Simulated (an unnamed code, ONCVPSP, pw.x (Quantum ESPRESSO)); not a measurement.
# From atom to crystal: ONCV potential for Ni

| Quantity | Value |
| --- | --- |
| Element | nickel |
| Generator | ONCVPSP 4.0.1 |
| Type | optimised norm-conserving Vanderbilt (ONCV) |
| Functional | PBE |
| Relativity | scalar-relativistic |
| Frozen core | [Ne] |
| Valence charge | 18 |
| Reference configuration | 3s2 3p6 3d8 4s2 |
| Partial waves | 3s+4s: rc 1.10 bohr, ncon 4, nbas 9, qcut 13.6 1/bohr, 2 projectors; 3p: rc 1.10 bohr, ncon 4, nbas 8, qcut 12.8 1/bohr, 2 projectors, debl 1.9 Ha; 3d: rc 1.50 bohr, ncon 4, nbas 8, qcut 11.8 1/bohr, 2 projectors, debl 2.3 Ha |
| Local potential | polynomial inside 0.70 bohr (lpopt 5, dvloc0 0 Ha) |
| Core correction | Teter function, fcfact 5.25, rcfact 1.15 |

In the p channel the program set the typed energies aside and used -2.623, 0.250 Ha.

Atomic tests: cutoffs needed: 57 Ha and 67 Ha (the cutoffs (Ha) at which the residual kinetic energy of the hardest occupied pseudo-wave falls to 1 and 0.1 mHa per electron); ghost test: no bound ghost flagged; no localised positive-energy state flagged; largest excitation error: -161 meV (all-electron minus pseudo) for 3s2 3p5 3d8 4s2, out of 4 test configurations.

Crystal test: fcc Ni in pw.x 7.5, no spin, 16³ k-points, Fermi–Dirac smearing 0.01 Ry, cutoffs 155/620 Ry. The reference is all-electron LAPW (unnamed code) with the same functional, mesh and smearing; V0 and B0 come from Birch–Murnaghan fits to the pressures at five volumes. Errors are pseudo minus all-electron; Δ is the rms difference of the E(V) curves that follow from these fits, minima aligned, over ±6 % about the mean V0. Mesh and smearing are coarse, so the numbers serve the comparison and aren't converged zero-temperature values; the lattice is a test structure that the element need not adopt. Spin polarisation and strong correlation are left out, which matters for this element.

```
V (Å³/atom)  P all-electron (GPa)  P pseudo (GPa)
     10.360                 10.94           11.32
     10.632                  4.80            5.23
     10.905                 -0.50           -0.10
     11.178                 -5.07           -4.69
     11.450                 -9.00           -8.66
```

All-electron: a0 = 3.517 Å (V0 = 10.88 Å³/atom), B0 = 198.9 GPa.

Pseudopotential: mean pressure error (GPa): +0.38; a0 (Å): 3.520; a0 error (%): +0.07; B0 error (%): -0.7; Δ (meV/atom): 0.9.

Q: At the middle volume, how do free energy and pressure move when the wave cutoff is lowered (ecutrho kept at four times it)?

A:

```csv
cutoff (Ry),shift of F (meV/atom),shift of P (GPa)
70,+10618.8,-672.11
93,+904.0,-96.72
124,+20.3,-2.96
```

Input at the middle volume:

```
&control
  calculation='scf', prefix='x', pseudo_dir='./', outdir='./tmp', tstress=.true., disk_io='none'
/
&system
  ibrav=0, nat=1, ntyp=1, ecutwfc=155, ecutrho=620, nbnd=17,
  occupations='smearing', smearing='fd', degauss=0.01
/
&electrons
  conv_thr=1e-09, mixing_beta=0.4, electron_maxstep=70
/
ATOMIC_SPECIES
Ni 1.0 Ni.UPF
CELL_PARAMETERS angstrom
  0.00000000 1.76007791 1.76007791
  1.76007791 0.00000000 1.76007791
  1.76007791 1.76007791 0.00000000
ATOMIC_POSITIONS crystal
Ni 0.0000 0.0000 0.0000
K_POINTS automatic
16 16 16 0 0 0
```

```bash
pw.x < Ni.scf.in > Ni.scf.out
```

Lines of the output:

```
Message from routine setup:
     using ibrav=0 with symmetry is DISCOURAGED, use correct ibrav instead
     lattice parameter (alat)  =       4.7038  a.u.
     unit-cell volume          =      73.5906 (a.u.)^3
     number of electrons       =        18.00
     number of Kohn-Sham states=           17
     kinetic-energy cutoff     =     155.0000  Ry
     charge density cutoff     =     620.0000  Ry
     scf convergence threshold =      1.0E-09
     Exchange-correlation= PBE
     number of k points=   145  Fermi-Dirac smearing, width (Ry)=  0.0100
     iteration #  1     ecut=   155.00 Ry     beta= 0.40
     total energy              =    -337.89599857 Ry
     estimated scf accuracy    <       0.00400873 Ry
     iteration #  2     ecut=   155.00 Ry     beta= 0.40
     total energy              =    -337.89661505 Ry
     estimated scf accuracy    <       0.00151257 Ry
     iteration #  3     ecut=   155.00 Ry     beta= 0.40
     total energy              =    -337.89677756 Ry
     estimated scf accuracy    <       0.00023650 Ry
     iteration #  4     ecut=   155.00 Ry     beta= 0.40
     total energy              =    -337.89679639 Ry
     estimated scf accuracy    <       0.00000330 Ry
     iteration #  5     ecut=   155.00 Ry     beta= 0.40
     total energy              =    -337.89679607 Ry
     estimated scf accuracy    <       0.00000252 Ry
     iteration #  6     ecut=   155.00 Ry     beta= 0.40
     total energy              =    -337.89679673 Ry
     estimated scf accuracy    <       0.00000065 Ry
     iteration #  7     ecut=   155.00 Ry     beta= 0.40
     total energy              =    -337.89679658 Ry
     estimated scf accuracy    <       0.00000047 Ry
     iteration #  8     ecut=   155.00 Ry     beta= 0.40
     total energy              =    -337.89679660 Ry
     estimated scf accuracy    <       0.00000004 Ry
     iteration #  9     ecut=   155.00 Ry     beta= 0.40
     the Fermi energy is    18.0911 ev
!    total energy              =    -337.89679660 Ry
     estimated scf accuracy    <          3.3E-11 Ry
     smearing contrib. (-TS)   =      -0.01053530 Ry
     The total energy is F=E-TS. E is the sum of the following terms:
     one-electron contribution =    -173.74903540 Ry
     hartree contribution      =      98.47365347 Ry
     xc contribution           =     -39.29966640 Ry
     ewald contribution        =    -223.31121297 Ry
     convergence has been achieved in   9 iterations
          total   stress  (Ry/bohr**3)                   (kbar)     P=       -1.04
     Message from routine punch:
     Nothing written, as per user request (disk_io='none')
```

The 8 pw.x runs together took about 8.3 min on one core of a shared server CPU.
